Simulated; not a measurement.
All numbers below come from DFT PBE, scalar-relativistic, plane waves, PAW. All cells share a 420 eV cutoff and Γ-centred k meshes spaced at most about 0.3 Å⁻¹ (about 0.25 or finer for metals, 2π included). No spin polarisation.

These are static total energies at zero pressure.

Question: Which of these relaxed structures of NaSr2Sn3 is the lowest in energy?
A.

```cif
data_structure
_symmetry_space_group_name_H-M 'P-3m1'
_symmetry_Int_Tables_number 164
_cell_length_a 5.6158
_cell_length_b 5.6158
_cell_length_c 6.9352
_cell_angle_alpha 90.000
_cell_angle_beta 90.000
_cell_angle_gamma 120.000
_cell_volume 189.42
loop_
_atom_site_label
_atom_site_type_symbol
_atom_site_symmetry_multiplicity
_atom_site_Wyckoff_symbol
_atom_site_fract_x
_atom_site_fract_y
_atom_site_fract_z
_atom_site_occupancy
Na1 Na 1 b 0.00000 0.00000 0.50000 1
Sr1 Sr 2 d 0.33333 0.66667 0.82317 1
Sn1 Sn 2 d 0.33333 0.66667 0.33682 1
Sn2 Sn 1 a 0.00000 0.00000 0.00000 1
```

B.

```cif
data_structure
_symmetry_space_group_name_H-M 'R-3m:H'
_symmetry_Int_Tables_number 166
_cell_length_a 6.4668
_cell_length_b 6.4668
_cell_length_c 15.1940
_cell_angle_alpha 90.000
_cell_angle_beta 90.000
_cell_angle_gamma 120.000
_cell_volume 550.28
loop_
_atom_site_label
_atom_site_type_symbol
_atom_site_symmetry_multiplicity
_atom_site_Wyckoff_symbol
_atom_site_fract_x
_atom_site_fract_y
_atom_site_fract_z
_atom_site_occupancy
Na1 Na 3 b 0.33333 0.66667 0.16667 1
Sr1 Sr 6 c 0.33333 0.66667 0.79325 1
Sn1 Sn 9 e 0.16667 0.33333 0.33333 1
```

C.

```cif
data_structure
_symmetry_space_group_name_H-M 'P6/mmm'
_symmetry_Int_Tables_number 191
_cell_length_a 6.8141
_cell_length_b 6.8141
_cell_length_c 5.5354
_cell_angle_alpha 90.000
_cell_angle_beta 90.000
_cell_angle_gamma 120.000
_cell_volume 222.59
loop_
_atom_site_label
_atom_site_type_symbol
_atom_site_symmetry_multiplicity
_atom_site_Wyckoff_symbol
_atom_site_fract_x
_atom_site_fract_y
_atom_site_fract_z
_atom_site_occupancy
Na1 Na 1 a 0.00000 0.00000 0.00000 1
Sr1 Sr 2 c 0.33333 0.66667 0.00000 1
Sn1 Sn 3 g 0.50000 0.00000 0.50000 1
```

Answer: B. The next of these, A, lies 27 meV/atom higher. Forms: B R-3m; A P-3m1; C P6/mmm. Counting all near atoms (those within 1.25 times the shortest distance at each site; a plus sign parts nearer from farther groups): B has Na 6+6, Sr 16, Sn 6+6; A has Na 8+6, Sr 8+6, Sn 8+6; C has Na 6+12, Sr 6+6, Sn 8. All come from invented guesses.

For metals, differences of a few meV/atom aren't resolved. Cells relaxed within their symmetry can be saddle points. Some types were kept out of the candidates beforehand, so the set may lack a known form.
